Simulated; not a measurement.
# Sc2CCl2: the cell at several levels of theory

An exercise on one series of results from a longer session: the logs are not shown, and one member is left open.

Code: an electronic-structure code. PAW datasets, plane waves, zero pressure. The calculation is spin-unpolarised, and the structure need not be a phase that has been made.

## The structure to begin with

In-plane lattice: a = 3.474 Å, b = 3.474 Å, γ = 120.0°; thickness between the outer nuclei 4.70 Å. Near C stand 6 Sc at 2.36 Å; near Sc stand 3 Cl at 2.29 Å and 3 C at 2.36 Å; near Cl stand 3 Sc at 2.29 Å.

Structure file:

```
C Sc Cl
1.0
     3.47429    0.00000    0.00000
    -1.73715    3.00883    0.00000
     0.00000    0.00000   20.00000
C Sc Cl
1 2 2
Direct
  0.00000 0.00000 0.50000
  0.33333 0.66667 0.56250
  0.66667 0.33333 0.43750
  0.66667 0.33333 0.61750
  0.33333 0.66667 0.38250
```
Periodic in the plane only; c spans the vacuum.

Set-up of the first run:

The input, input.yaml:

```yaml
crystal:
  lattice:
    - [3.47429214, 0.0, 0.0]
    - [-1.73714607, 3.0088252534, 0.0]
    - [0.0, 0.0, 20.0]
  atoms:
    - { symbol: C, position: [0.0, 0.0, 0.5] }
    - { symbol: Sc, position: [0.3333333333, 0.6666666667, 0.5625] }
    - { symbol: Sc, position: [0.6666666667, 0.3333333333, 0.4375] }
    - { symbol: Cl, position: [0.6666666667, 0.3333333333, 0.6175] }
    - { symbol: Cl, position: [0.3333333333, 0.6666666667, 0.3825] }
  periodic: [true, true, false]
kpoints:
  mp_grid: { grid: [12, 12, 1] }
hamiltonian:
  xc: pbe
scf:
  occupations: { method: fermi_dirac, width: 0.02 }
relax:
  f_tol: 0.005
  cell: {}
```

The run is started by

```console
$ dft run input.yaml --threads 4 --pin off --max-ram 5529MiB --backend cpu --events-out ev --progress --plain --runs-dir out
```

Among the steps run: Relaxing with PBE; r2SCAN: cell and atoms; Relaxing with PBEsol; LDA: cell and atoms.

One table of the session follows, with a row left open; its other results are not shown here.

```
 level  a (Å)  area (Å²/atom)
   PBE  3.446           2.057
r2SCAN  3.438           2.048
PBEsol      ?               ?
   LDA  3.365           1.961
```

Q: Estimate the row for PBEsol from the others.

**Answer.** a (Å): 3.401; area (Å²/atom): 2.004. In the column «a (Å)» it lies between LDA (3.365) and r2SCAN (3.438).

What this shows: From the start to the first minimum the area moved by -1.6 %. LDA gives the smallest cell and PBE the largest; they differ by 4.9 % in area, a mean of 2.4 % in length.

To keep in mind: Warnings in the runs' records: slab cell height set.

Wall time of the runs with 5 atoms in the input: LDA relaxation, 16 s; PBEsol relaxation, 21 s; PBE relaxation, 24 s; r2SCAN relaxation, 45 s. They ran on 4 threads of Arm Neoverse V1. This isn't a like-for-like benchmark. The hosts were shared, and the program was a development build.
